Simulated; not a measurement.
Input file of a DFT run on WP with the program:

```yaml
crystal:
  lattice:
    - [3.1982070323, 0.0, 0.0]
    - [-1.5991035161, 2.7697285365, 0.0]
    - [0.0, 0.0, 6.429624241]
  atoms:
    - { symbol: W, position: [0.0361046213, 0.0722092427, 0.0] }
    - { symbol: W, position: [0.0, 0.0, 0.5] }
    - { symbol: P, position: [0.3333333333, 0.6666666667, 0.25] }
    - { symbol: P, position: [0.6666666667, 0.3333333333, 0.75] }
basis:
  ecutwfc: 420
  ecutrho_ratio: 4
kpoints:
  mp_grid: { grid: [10, 10, 6] }
hamiltonian:
  xc: pbesol
scf:
  occupations: { method: gaussian, width: 0.05 }
output:
  forces: true
  stress: true
  eigenvalues: true
  write_density: true
  write_potential: true
  elf: true
  volumetric_format: npy
```

Launched as:
```sh
dft run input.yaml --threads 4 --pin off --max-ram 4096MiB --backend cpu --events-out ev --progress --plain --runs-dir out
```

The start was a prototype's sites filled with these elements. The Crystallography Open Database lists the compound in space group Pnma, so this is a trial structure.

What the program printed, in part:

```
Pseudopotentials: kind: paw
Pseudopotential: W, paw, valence charge 14, recommended cutoff 420 eV (normal), W.paw
Pseudopotential: P, paw, valence charge 5, recommended cutoff 420 eV (normal), P.paw
Crystal: 4 atoms, lattice volume = 56.955 Å³
Basis set: ecut = 420 eV, 1113 PW (Γ), exchange–correlation on 48×48×90 points (8 copies of the dense FFT grid, shifted against one another)
Bands: 23, of which v1, the nominal top of the filled ones, is band 19 counted from 1 (18 counted from 0)
Symmetry: 2 space group operations
Space group: Cm (ITA 8), of the structure as read, at distance tolerance 3.8e-5 Å
k-points: 172 of 600 (time reversal used)
Initial density: superposition of atomic densities (neutral atoms: chi_scale 0, normalization atom), corrected by the library's trained network
Initial wavefunctions: pseudopotential atomic-orbital guess
Functional: x = pbesol(κ = 0.804, μ = 0.12346), c = pbesol(β = 0.046)
```

SCF trace (energy estimate counted from the last row):
```
iteration   ΔE (eV)  density residual (eV)
        1    -0.007                2.27e-2
        2  -1.8e-03                6.02e-3
        3  -8.2e-05                2.60e-4
        4  -3.0e-06                1.21e-5
        5     0.000                5.76e-6
        6     0.000                7.90e-8
```

```
SCF 1 converged in 6 iterations: F = -21994.710630 eV  dr2 = 7.90e-8
SCF converged after 6 iterations
Free energy (F): -21994.710630 eV
E sigma→0 (E₀):  -21994.708726 eV
Entropy (-TS):   -0.003807 eV (-0.952 meV/atom)
Fermi energy:    18.615223 eV
--- Forces (eV/Å), atoms counted from 1 ---
  atom   1  W      0.00000000    -2.05782782    -0.13679007
  atom   2  W      0.00000000     0.06583718     0.00132851
  atom   3  P      0.00000000     1.20200279     0.42508193
  atom   4  P      0.00000000     0.78999774    -0.28962065
--- Stress (GPa, compression-positive) ---
        0.164296       0.000000       0.000000
        0.000000       2.452223       1.593663
        0.000000       1.593665       3.643771
  P = ⅓ Tr σ = 2.0868 GPa (20.868 kbar)
```

In short (PBEsol): pressure 2.1 GPa, gap on the mesh zero (metallic), largest force component 2.058 eV/Å.

Absolute energies hang on the potentials; compare differences alone.

These numbers lack spin–orbit coupling.

Of two timed runs behind this (PBEsol single point; inputs of 4 atoms), the shorter took 9.7 s of wall time and the longer 13 s, on 4 threads (processor not recorded). The program was a development build.
